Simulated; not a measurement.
Level of theory: DFT PBE, scalar-relativistic, plane waves, PAW. All cells share a 420 eV cutoff and Γ-centred k meshes spaced at most about 0.3 Å⁻¹ (about 0.25 or finer for metals, 2π included). No spin polarisation.

Temperature and zero-point effects are left out.

Problem. Order these relaxed structures of Al3BSb2 by energy, lowest first, with the energy over the lowest of them.
1.

```
Al B Sb
1.0
     5.78315   -1.90259    0.00000
     5.78315    1.90259    0.00000
    -4.05150    0.00000    5.72530
Al B Sb
3 1 2
Direct
  0.96407 0.96407 0.55221
  0.74012 0.74012 0.61249
  0.23259 0.23259 0.32896
  0.15089 0.15089 0.55716
  0.57653 0.57653 0.96486
  0.33580 0.33580 0.98433
```

2.

```
Al B Sb
1.0
    -2.07380    2.07380    8.22107
     2.07380   -2.07380    8.22107
     2.07380    2.07380   -8.22107
Al B Sb
3 1 2
Direct
  0.96046 0.46046 0.50000
  0.53954 0.03954 0.50000
  0.25000 0.75000 0.50000
  0.00000 0.00000 0.00000
  0.64980 0.64980 0.00000
  0.35019 0.35019 0.00000
```

3.

```
Al B Sb
1.0
    -1.66204    6.36843    3.24099
     1.66204   -6.36843    3.24099
     1.66204    6.36843   -3.24099
Al B Sb
3 1 2
Cartesian
  0.0000 1.7415 1.2091
  1.6620 4.6269 -2.0319
  0.0000 6.3684 1.9814
  0.0000 0.0000 0.0919
  0.0000 4.2654 0.1850
  0.0000 8.4715 0.1850
```

4.

```
Al B Sb
1.0
     1.79871    1.03848   10.91223
    -1.79871    1.03848   10.91223
     0.00000   -2.07697   10.91223
Al B Sb
3 1 2
Direct
  0.19289 0.19289 0.19289
  0.80711 0.80711 0.80711
  0.00000 0.00000 0.00000
  0.50000 0.50000 0.50000
  0.27804 0.27804 0.27804
  0.72196 0.72196 0.72196
```

Solution. 4 (0 meV/atom), 3 (27 meV/atom), 2 (93 meV/atom), 1 (128 meV/atom). Forms: cell 4 R-3m; cell 3 Imm2; cell 2 I-4m2; cell 1 Cm. Counting B or Sb atoms around Al (for each partner element, those within 1.25 times its shortest distance or 1.15 times the sum of covalent radii, where it is the nearest in units of that sum or under 1.3; a plus sign parts groups by distance over the sum of covalent radii; a slash parts the counts of unlike sites): cell 4 has Al 4/6; cell 3 has Al 4; cell 2 has Al 4; cell 1 has Al 3+1/4. Cell 1 holds Sb–Sb pairs (shortest 2.87 Å) (bonds between like non-metal atoms; other contacts aren't counted). Origin: cell 1, cell 2 and cell 3, invented; cell 4, invented, then shaken at random and relaxed again. The lowest form computed isn't among them: it has space group Cmmm (No. 65), 21.6 Å³/atom and lies 58 meV/atom below the best shown. Even the lowest of the cells shown lies +0.13 eV/atom against the elements.

For metals, differences of a few meV/atom aren't resolved. Spin–orbit coupling, which can matter for Sb, is left out. Cells relaxed within their symmetry can be saddle points. Some types were kept out of the candidates beforehand, so the set may lack a known form.
